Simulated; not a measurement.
Two states of YbBi2IO4

```
CELL_PARAMETERS angstrom
3.89642 0.00000 0.00000
0.00000 3.89642 0.00000
0.00000 0.00000 9.58653
ATOMIC_POSITIONS crystal
I 0.00000 0.00000 0.50000
Yb 0.00000 0.00000 0.00000
O 0.50000 0.00000 0.86200
O 0.00000 0.50000 0.86200
O 0.50000 0.00000 0.13800
O 0.00000 0.50000 0.13800
Bi 0.50000 0.50000 0.74230
Bi 0.50000 0.50000 0.25770
```

Level: PBE, with U_eff = 4.53 eV on Yb f, V = 0.59 eV between Yb f and O p within 2.826 Å (all-electron-ortho-atomic projectors); 420 eV; 6×6×3 Γ-centred mesh; cold occupations (width 0.0271 eV); the program, fixed geometry.

State A: Yb2 down (collinear spin). State B: no moments (no spin polarisation).

Problem. Which state is lower, and how do they differ?

Solution. State A is lower by 119.4 meV an atom at zero smearing.

| state | free energy (meV/atom) | largest moment in a small sphere (μB) | net moment (μB/cell) | gap on mesh (eV) | pressure (GPa) | largest force (eV/Å) |
| --- | --- | --- | --- | --- | --- | --- |
| A | 0.0 | 0.91 | 1.00 | 1.16 | 1.8 | 0.44 |
| B | 119.3 | 0.00 | 0.00 | metal | 2.8 | 0.63 |

Origin: a known structure type with other elements, at an estimated volume, so it need not be a known compound. Caveats: no spin-orbit coupling, which can shift this gap by tenths of an eV; odd electron count without spin polarisation, so a magnetic state may lie lower.

Timing: of two timed runs behind this (inputs of 8 atoms), the shorter needed 85 s of wall time and the longer 2.3 min, on one thread of Arm Neoverse V2. Launch command: `dft run input.yaml --threads 1 --pin off --max-ram 2560MiB --backend cpu --events-out ev --progress --plain --runs-dir out`. The hosts were shared, and the program was a development build.
